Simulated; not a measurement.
input.yaml

```yaml
crystal:
  lattice:
    - [2.8346543836, 0.0, 0.0]
    - [-1.4173271918, 2.4548827071, 0.0]
    - [0.0, 0.0, 9.4110972748]
  atoms:
    - { symbol: Pd, position: [1.0, 1.0, 0.0], spin: 0.5 }
    - { symbol: Pd, position: [1.0, 0.0, 0.5], spin: 0.5 }
    - { symbol: Pd, position: [0.3333333333, 0.6666666667, 0.25], spin: 0.5 }
    - { symbol: Pd, position: [0.6666666667, 0.3333333333, 0.75], spin: 0.5 }
hamiltonian:
  xc: blyp
  pseudopotentials:
    kind: paw
    paw:
      Pd: "pseudopotentials/Pd.paw"
basis:
  ecutwfc: 420
  fft_grid_basis: typed
kpoints:
  mp_grid: { grid: [17, 17, 5], shift: [0, 0, 0] }
magnetization:
  spin_polarized: true
scf:
  occupations: { method: fermi_dirac, width: 0.05 }
```

and its output:

```
Engine: dft, x86_64-unknown-linux-gnu
Pseudopotentials: kind: paw
Pseudopotential: Pd, paw, valence charge 18, recommended cutoff 420 eV (normal) 
Functional definition: BLYP
  parameter beta = 0.0042
  parameter a = 0.04918
  parameter b = 0.132
  parameter c = 0.2533
  parameter d = 0.349
  exchange = b88_x(beta = beta)
  correlation = lyp_c(a = a, b = b, c = c, d = d)
Crystal: 4 atoms, lattice volume = 65.489 Å³
Basis set: ecut = 420 eV, 1303 PW (Γ), exchange–correlation on 40×40×128 points (8 copies of the dense FFT grid, shifted against one another)
Bands: 45, of which v1, the nominal top of the filled ones, is band 36 counted from 1 (35 counted from 0)
Symmetry: 24 space group operations
Space group: P63/mmc (ITA 194), of the structure as read, at distance tolerance 4.0e-5 Å
Magnetic group: BNS 194.263 (UNI 1493), of the structure as read, at distance tolerance 4.0e-5 Å
k-points: 99 of 1445
Non-local potential: Pd, projectors of the file, l = 0: 2, l = 1: 2, l = 2: 2, l = 3: 1
PAW form: soft (Blöchl's): semilocal exchange-correlation on the pseudo side does not see the compensation charge
PAW frozen core: Pd, regenerated for the run's functional, and the local potential with it (the file was generated under x = pbe(κ = 0.804, μ = 0.2195149727645171), c = pbe(β = 0.06672455060314922))
PAW one-centre angular grid: Pd, 590 points (default); XC on 64 Gauss nodes
Initial density: superposition of atomic densities (chi_scale 0.1, normalization cell)
Starting moments: Σ|m| = 2 μB on 4 of 4 sites
Initial wavefunctions: pseudopotential atomic-orbital guess
Functional: x = b88, c = lyp
SCF iter   1: F=—  HF=-27953.998142 eV  |F-HF|=—  |Δ(HF+E_count)|=         —  Δρ=7.64e-2 (↑7.64e-2 ↓6.68e-2)  dr2=1.39e1  dr2_m=4.56e-2  M=1.548 μB ∫|m|=1.598 μB  β_m=0.30  ethr=3.10e-3  ⟨swp⟩=6.2  Hψ=34145  notcnv=0  defer=68
spin=Collinear: Kerker preconditioning applied to the charge; magnetization (m = ρ↑ − ρ↓) channel mixes plain (no charge-response kernel on spin).
SCF iter   2: F=—  HF=-27951.458029 eV  |F-HF|=—  |Δ(HF+E_count)|=    2.54e0  Δρ=4.21e-2 (↑4.21e-2 ↓3.76e-2)  dr2=4.26e0  dr2_m=2.27e-2  M=1.535 μB ∫|m|=1.597 μB  β_m=0.30  ethr=3.10e-3  ⟨swp⟩=2.0  Hψ=15501  notcnv=0  defer=451
spin-set hold released at iteration 2 (site moments show no strong build): the magnetisation degrees of freedom join the quasi-Newton model from the next iteration; the mixer history was kept
SCF iter   3: F=—  HF=-27950.355589 eV  |F-HF|=—  |Δ(HF+E_count)|=    1.10e0  Δρ=1.62e-2 (↑1.18e-2 ↓1.62e-2)  dr2=1.98e-1  dr2_m=1.17e-2  M=1.525 μB ∫|m|=1.588 μB  β_m=0.30  ethr=3.10e-3  ⟨swp⟩=2.1  Hψ=13937  notcnv=0  defer=453
SCF iter   4: F=—  HF=-27950.335129 eV  |F-HF|=—  |Δ(HF+E_count)|=   2.05e-2  Δρ=6.37e-3 (↑4.50e-3 ↓6.37e-3)  dr2=1.91e-2  dr2_m=1.26e-2  M=1.530 μB ∫|m|=1.587 μB  β_m=0.38  ethr=2.76e-4  ⟨swp⟩=2.0  Hψ=18046  notcnv=0  defer=523
SCF iter   5: F=—  HF=-27950.341901 eV  |F-HF|=—  |Δ(HF+E_count)|=   6.77e-3  Δρ=3.99e-3 (↑3.32e-3 ↓3.99e-3)  dr2=5.85e-3  dr2_m=6.29e-3  M=1.512 μB ∫|m|=1.575 μB  β_m=0.62  ethr=2.65e-5  ⟨swp⟩=1.0  Hψ=8387  notcnv=0  defer=523
SCF iter   6: F=—  HF=-27950.347164 eV  |F-HF|=—  |Δ(HF+E_count)|=   5.26e-3  Δρ=2.64e-3 (↑1.50e-3 ↓2.64e-3)  dr2=1.15e-2  dr2_m=1.01e-3  M=1.486 μB ∫|m|=1.558 μB  β_m=0.62  ethr=8.13e-6  ⟨swp⟩=2.3  Hψ=13081  notcnv=0  defer=523
SCF iter   7: F=—  HF=-27950.347402 eV  |F-HF|=—  |Δ(HF+E_count)|=   2.38e-4  Δρ=3.30e-4 (↑3.30e-4 ↓2.94e-4)  dr2=1.17e-4  dr2_m=2.22e-5  M=1.468 μB ∫|m|=1.544 μB  β_m=0.81  ethr=8.13e-6  ⟨swp⟩=1.3  Hψ=9381  notcnv=0  defer=523
SCF iter   8: F=—  HF=-27950.347536 eV  |F-HF|=—  |Δ(HF+E_count)|=   1.34e-4  Δρ=1.15e-4 (↑8.08e-5 ↓1.15e-4)  dr2=1.03e-5  dr2_m=3.73e-6  M=1.458 μB ∫|m|=1.534 μB  β_m=0.90  ethr=1.62e-7  ⟨swp⟩=2.0  Hψ=11648  notcnv=0  defer=523
SCF iter   9: F=—  HF=-27950.347550 eV  |F-HF|=—  |Δ(HF+E_count)|=   1.44e-5  Δρ=5.48e-5 (↑2.98e-5 ↓5.48e-5)  dr2=6.48e-7  dr2_m=9.53e-7  M=1.454 μB ∫|m|=1.529 μB  β_m=0.95  ethr=1.44e-8  ⟨swp⟩=2.0  Hψ=11385  notcnv=0  defer=523
SCF iter  10: F=—  HF=-27950.347551 eV  |F-HF|=—  |Δ(HF+E_count)|=   1.13e-6  Δρ=1.95e-5 (↑1.95e-5 ↓1.23e-5)  dr2=1.68e-7  dr2_m=1.16e-7  M=1.452 μB ∫|m|=1.526 μB  β_m=0.98  ethr=1.39e-10  ⟨swp⟩=3.0  Hψ=21051  notcnv=0
SCF iter  11: F=—  HF=-27950.347552 eV  |F-HF|=—  |Δ(HF+E_count)|=   1.70e-7  Δρ=7.77e-6 (↑4.21e-6 ↓7.77e-6)  dr2=4.14e-8  dr2_m=1.45e-8  M=1.451 μB ∫|m|=1.525 μB  β_m=0.99  ethr=1.39e-10  ⟨swp⟩=2.3  Hψ=17055  notcnv=0
SCF iter  12: F=-27950.347552 eV  HF=-27950.347552 eV  |F-HF|=6.58e-10  |Δ(HF+E_count)|=   1.41e-8  Δρ=1.75e-6 (↑1.02e-6 ↓1.75e-6)  dr2=1.23e-9  dr2_m=8.38e-10  M=1.451 μB ∫|m|=1.524 μB  ethr=5.76e-11  ⟨swp⟩=2.0  Hψ=16913  notcnv=0
SCF 1 converged in 12 iterations: F = -27950.347552 eV  dr2 = 1.23e-9
SCF converged after 12 iterations
Magnetization: 1.4505 μB (36.7253 up, 35.2747 down)
Absolute magnetization: 1.5243 μB (∫|ρ↑−ρ↓|, with the PAW one-centre terms)
Spin contamination: 0.0043 ħ² per cell (⟨S²⟩ above its minimum at these occupations)
Per-site moments (μB) at R_I (Å): [(0.36756858172411705, 1.169294933223921), (0.36756858172411727, 1.169294933223921), (0.373515744073048, 1.169294933223921), (0.37351574407304816, 1.169294933223921)]
Free energy (F): -27950.347552 eV
Harris-Foulkes:  -27950.347552 eV  (|F-HF|=6.58e-10)
Internal energy: -27950.280562 eV  (E = F + TS)
E sigma→0 (E₀):  -27950.314057 eV
Entropy (-TS):   -0.066990 eV (-16.747 meV/atom)
Fermi energy:    17.671547 eV
--- Per-component energies (eV) ---
  E_band       = -673.843388
  E_kinetic    = 2052.393895
  E_local      = -7588.187618  (includes V_loc(G=0)·N_el)
  E_nonlocal   = 864.486831
  E_hartree    = 3067.523994
  E_xc         = -661.464118
  E_vxc        = -828.201389  (∫ρ·V_xc dr)
  E_paw        = -15072.357382  (= ΣΔE_a)
  E_vpaw       = -1309.381352  (= ΣTr[D̂ρ^β])
  E_aug_tail   = 0.000676  (compensation charges beyond the density's cutoff)
  E_ewald      = -10613.024151
  E_core_change = 0.347311  (= ΣΔE_core)
  E_smearing   = -0.066990  (= −TS)
  E_closure    = -0.000000  (closes the sum)
  Σ components = -27950.347552   (vs F -27950.347552, Δ=0.00e0)
```

Run time: the run behind this (4 atoms in its input) took 9.9 s (wall time) on 2 threads of Intel Xeon 6975P-C (Granite Rapids). The host was shared, so the time is rough. The program was a development build.
